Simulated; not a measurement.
In LaN (rock salt type) the La atom of the primitive cell, with all its periodic images, is moved by 0.06 Å along [111].

```
La N
1.0
     0.00000    2.66000    2.66000
     2.66000    0.00000    2.66000
     2.66000    2.66000    0.00000
La N
1 1
Cartesian
  0.0346 0.0346 0.0346
  2.6600 2.6600 2.6600
```

All numbers below come from a development build, HSE06, plane waves, PAW datasets (generated soft set 1).

Cutoff 420 eV; exchange singularity: Wigner-Seitz; k-mesh 4×4×4 Γ-centred; Fermi–Dirac smearing of 0.05 eV; no spin polarisation; no spin–orbit coupling.

**Question.** What force results?

**Answer.** The force on it along the displacement is 0.2229 eV/Å, a force constant of -3.72 eV/Å². The cell stands under a pressure of -2.3 GPa, which shifts the constant from its value at the relaxed volume. It is negative: the force pushes the atom further, so on this mesh the structure is unstable along this displacement. On a mesh this coarse the force constant of so soft a mode can lie far from its converged value, in sign too.

| atom | Fx (eV/Å) | Fy (eV/Å) | Fz (eV/Å) |
| --- | --- | --- | --- |
| La1 | 0.1287 | 0.1287 | 0.1287 |
| N2 | -0.1287 | -0.1287 | -0.1287 |

Where the force pushes the moved atom further off its site, the soft mode may be real or faked by the k-mesh. The k-mesh is modest, so these values aren't fully converged in k.
